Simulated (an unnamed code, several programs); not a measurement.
Energy against volume for an ordered 8-atom cell of La3AlN4 on the rocksalt lattice (Pm-3m), at fixed shape and fractional coordinates, computed by several methods (PBE and r2SCAN, where shown, with plane waves in the unnamed code); the cell shown is that of r2SCAN. It is cubic, Pm-3m (No. 221); a = 5.139 Å in the conventional setting, 16.96 Å³ an atom. La is surrounded by 6 N at 2.57 Å; N is surrounded by 4 La at 2.57 Å and 2 Al at 2.57 Å; Al is surrounded by 6 N at 2.57 Å; N is surrounded by 6 La at 2.57 Å. The calculation is spin-unpolarised, and the structure need not be a phase that has been made. Energies count from each curve's lowest point; fits are third-order Birch-Murnaghan.

```
La N Al
1.0
     5.13883    0.00000    0.00000
     0.00000    5.13883    0.00000
     0.00000    0.00000    5.13883
La N Al
3 4 1
Direct
  0.50000 0.00000 0.00000
  0.00000 0.50000 0.00000
  0.00000 0.00000 0.50000
  0.00000 0.50000 0.50000
  0.50000 0.00000 0.50000
  0.50000 0.50000 0.00000
  0.00000 0.00000 0.00000
  0.50000 0.50000 0.50000
```

r2SCAN, on the shape of its own relaxed cell:
```
V (Å³/atom)  E (meV/atom)
     15.945         28.02
     16.454          6.60
     16.963          0.00
     17.472          6.06
     17.981         22.92
```
V₀ = 16.96 Å³ an atom and B₀ = 133 GPa.

light PBE (260 eV, its own mesh), on the shape of the cell shown:
```tsv
V (Å³/atom)	E (meV/atom)
15.606	94.54
16.284	61.42
16.963	7.20
17.641	0.00
18.320	48.69
18.999	77.85
```
The points scatter about a smooth fit, as a low cutoff and a light mesh can make them, so no fit is quoted.

Question: PBE, on the shape of its own relaxed cell, gives
```tsv
V (Å³/atom)	E (meV/atom)
16.046	26.69
16.558	6.35
17.070	0.00
17.582	5.65
18.094	21.50
```
What equilibrium volume and bulk modulus follow?

Answer: V₀ = 17.07 Å³ an atom and B₀ = 124 GPa.

Wall time of the runs with 8 atoms in the input, where recorded: PBE single point (11 runs), 0.63 to 2.1 s each; r2SCAN single point (5 runs), 5.2 to 5.8 s each. They ran on 2 threads of Arm Neoverse V1. Launch command: `dft run input.yaml --threads 2 --pin off --max-ram 3686MiB --backend cpu --events-out ev --progress --plain --runs-dir out`. Each time covers all that its run computed. The hosts were shared, so the times are rough. The unnamed code was a development build.
